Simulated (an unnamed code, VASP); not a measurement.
## C: VASP beside the unnamed code

The input INCAR:

```
SYSTEM = C
PREC = Accurate ; ENCUT = 600
EDIFF = 1E-7 ; ISMEAR = 0
SIGMA = 0.1 ; LREAL = .FALSE.
LASPH = .TRUE. ; NELM = 80
ALGO = Normal ; ISIF = 3
LWAVE = .FALSE. ; LCHARG = .FALSE.
GGA = PS ; IBRION = 2
NSW = 90 ; EDIFFG = -0.04
```

File KPOINTS:

```
Automatic mesh
0
G
  8 8 8
  0 0 0
```

Contents of POSCAR:

```
C
1.0
   -1.4422620478      1.4422620478      1.4422620478
    1.4422620478     -1.4422620478      1.4422620478
    1.4422620478      1.4422620478     -1.4422620478
C
1
Direct
    0.0000000000      0.0000000000      0.0000000000
```

Input for the unnamed code:

```yaml
crystal:
  lattice:
    - [-1.4422620478, 1.4422620478, 1.4422620478]
    - [1.4422620478, -1.4422620478, 1.4422620478]
    - [1.4422620478, 1.4422620478, -1.4422620478]
  atoms:
    - { symbol: C, position: [0.0, 0.0, 0.0] }
basis:
  ecutwfc: 420
kpoints:
  mp_grid: { grid: [8, 8, 8] }
hamiltonian:
  xc: pbesol
scf:
  occupations: { method: gaussian, width: 0.1 }
  lower_state_search: "off"
output:
  forces: true
  stress: true
  eigenvalues: true
relax:
  adjacent_minimum: "off"
  f_tol: 0.04
  max_steps: 70
  cell: { stress_tol: 0.4 }
```

Alike in both runs: task relaxation of cell and atoms; functional PBEsol; k mesh 8 × 8 × 8; occupations gaussian, width 0.1 eV; no spin polarisation.

|  | VASP | unnamed code |
| --- | --- | --- |
| version | VASP 6.6.1 | unnamed code |
| potentials or method | VASP PAW PBE potentials, release 64 (C) | scalar-relativistic, plane waves, PAW |
| plane-wave cutoff (eV) | 600 | 420 |
| valence electrons in the cell | 4 | 4 |

|  | VASP | unnamed code | unnamed code less VASP |
| --- | --- | --- | --- |
| gap on the k mesh at the Fermi level, each at its own relaxed structure (eV) | none | none | - |
| relaxed volume (Å³/atom) | 6.25 | 6.26 | +0.009 |
| relaxed cell length with the largest relative difference (Å) | 2.010 | 2.011 | +0.0010 |
| energy change over the relaxation (meV/atom) | -1035 | -1034 | +1.3 |

A gap of «none» marks a metal or a gap that the smearing closes.

Caveats: the k mesh is coarse (spacing up to 0.39 Å⁻¹), so the values aren't converged; the volume moved by over 15 % (VASP); the PAW data sets were made with another functional, which shifts forces and pressure a little (VASP).
